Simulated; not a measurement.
Level of theory: DFT PBE, scalar-relativistic, plane waves, PAW. Settings: cutoff 420 eV, Γ-centred meshes spaced at most about 0.3 Å⁻¹ (2π included), Gaussian smearing. No spin polarisation in the final relaxations.

These are static total energies at zero pressure.

Two forms of ZnCd3S4 were relaxed alike.

A.

Space group I-42m (No. 121). a = 5.805 Å, b = 5.805 Å, c = 11.585 Å, α = 90.00°, β = 90.00°, γ = 90.00°
| atom | site | symmetry | x | y | z |
| --- | --- | --- | --- | --- | --- |
| Zn | 2b | -42m | 0.5000 | 0.5000 | 0.0000 |
| Cd | 4d | -4.. | 0.0000 | 0.5000 | 0.2500 |
| Cd | 2a | -42m | 0.0000 | 0.0000 | 0.0000 |
| S | 8i | ..m | 0.7352 | 0.2648 | 0.1186 |

B.

Space group P3m1 (No. 156). a = 4.100 Å, b = 4.100 Å, c = 13.483 Å, α = 90.00°, β = 90.00°, γ = 120.00°
```
atom  site  symmetry       x       y       z
  Zn    1a       3m.  0.0000  0.0000  0.2499
  Cd    1c       3m.  0.6667  0.3333  0.0095
  Cd    1c       3m.  0.6667  0.3333  0.4926
  Cd    1a       3m.  0.0000  0.0000  0.7509
   S    1c       3m.  0.6667  0.3333  0.1998
   S    1c       3m.  0.6667  0.3333  0.6822
   S    1a       3m.  0.0000  0.0000  0.4246
   S    1a       3m.  0.0000  0.0000  0.9405
```

Question: Which form is favoured at zero pressure, and by what margin per atom?

Answer: A is lower, by 17 meV/atom. A has Zn and Cd ordered on zinc blende sites, space group I-42m (No. 121), 24.4 Å³/atom and a gap of 1.20 eV on its mesh; B has Zn and Cd ordered on wurtzite sites, space group P3m1 (No. 156), 24.5 Å³/atom and a gap of 1.19 eV. Counting S atoms around Cd and Zn (those within 1.25 times the shortest such distance or 1.15 times the sum of covalent radii), A and B both have Zn 4, Cd 4. Both come from invented guesses.

Kohn–Sham gaps at this level usually fall short of measured ones. With atoms moved at random, I-42m came back. Other cells relaxed within their symmetry can be saddle points.

The zinc blende form lies 17 meV/atom lower, but this is not a clean measure of zinc blende against wurtzite, because the cation order changes along with the stacking. In both forms Zn and Cd are tetrahedral, and the two stackings of ZnS or CdS normally differ by much less than this. Most of the margin therefore probably comes from how Zn is distributed. In A every S binds one Zn and three Cd, and the S atoms can shift towards Zn to give the short Zn–S bonds it prefers. In B Zn fills whole layers that must share their in-plane lattice with the larger Cd, which stretches the Zn–S bonds within the layer. The nearly equal gaps fit the shared tetrahedral bonding, with S 3p states at the valence edge and largely cation s character at the conduction edge.

Cd-rich (Zn,Cd)S is usually a disordered wurtzite alloy, and the result does not contradict this, since neither mixing entropy nor a more evenly mixed wurtzite arrangement enters the comparison.

Time and hardware: of two of the runs behind this (PBE cell relaxation; inputs of 8 atoms), the shorter took 81 s of wall time and the longer 2 min, on one thread of Intel Xeon Platinum 8488C (Sapphire Rapids). Launch command: `dft run input.yaml --threads 1 --pin off --max-ram 2560MiB --backend cpu --events-out ev --progress --plain --runs-dir out`. The hosts were shared, so the times are rough. The program was a development build.
